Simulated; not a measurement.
Level of theory: DFT PBE, scalar-relativistic, plane waves, PAW. Settings: cutoff 420 eV, Γ-centred meshes spaced at most about 0.3 Å⁻¹, and about 0.25 Å⁻¹ or finer for metals (2π included), Gaussian smearing. No spin polarisation.

Temperature and zero-point effects are left out.

Two relaxed structures of Hf₂SeS₃:

A.

```xyz
6
Lattice="6.5969 0.0000 0.0000 -3.2985 5.7131 0.0000 0.0000 0.0000 3.3635" Properties=species:S:1:pos:R:3 pbc="T T T"
Hf    0.0000    3.8087    0.0000
Hf    3.2985    1.9044    0.0000
Se    0.0000    0.0000    0.0000
S     3.2985    0.0000    1.6818
S     1.6492    2.8566    1.6818
S    -1.6492    2.8566    1.6818
```

B.

```xyz
6
Lattice="6.9511 0.0000 0.0000 -3.4755 6.0198 0.0000 0.0000 0.0000 3.1894" Properties=species:S:1:pos:R:3 pbc="T T T"
Hf    0.0000    4.0132    1.5947
Hf    3.4755    2.0066    1.5947
Se    0.0000    0.0000    0.0000
S     3.4755    0.0000    0.0000
S    -1.7378    3.0099    0.0000
S     1.7378    3.0099    0.0000
```

**Question.** Which would you expect to be lower, and how large is the difference?

**Answer.** A is lower, by 188 meV/atom. A has space group P6/mmm (No. 191), 21.1 Å³/atom and no gap on its mesh; B has space group P6/mmm (No. 191), 22.2 Å³/atom and no gap. Counting S or Se atoms around Hf (for each partner element, those within 1.25 times its shortest distance or 1.15 times the sum of covalent radii, where it is the nearest in units of that sum or under 1.3; a plus sign parts groups by distance over the sum of covalent radii), A has Hf 6+3 and B has Hf 6. The denser one is the lower, and pressure would at first widen the difference. In A, around Hf lie 6 S at 2.54 Å, 2 Hf at 3.36 Å, 3 Hf at 3.81 Å and 3 Se at 3.81 Å; Se is surrounded by 2 Se at 3.36 Å, 12 S at 3.70 Å and 6 Hf at 3.81 Å; around S lie 4 Hf at 2.54 Å, 6 S at 3.30–3.36 Å and 4 Se at 3.70 Å. In B, Hf has 6 S at 2.56 Å and 2 Hf at 3.19 Å; around Se lie 2 Se at 3.19 Å and 6 S at 3.48 Å; S has 4 Hf at 2.56 Å, 2 S at 3.19 Å, 2 Se at 3.48 Å and 4 S at 3.48 Å. Both come from invented guesses. The lowest form computed isn't among them: it has space group P-4m2 (No. 115), 24.0 Å³/atom and lies 106 meV/atom below the best shown.

Spin–orbit coupling, which can matter for Hf, is left out. Cells relaxed within their symmetry can be saddle points. Some types were kept out of the candidates beforehand, so the set may lack a known form.
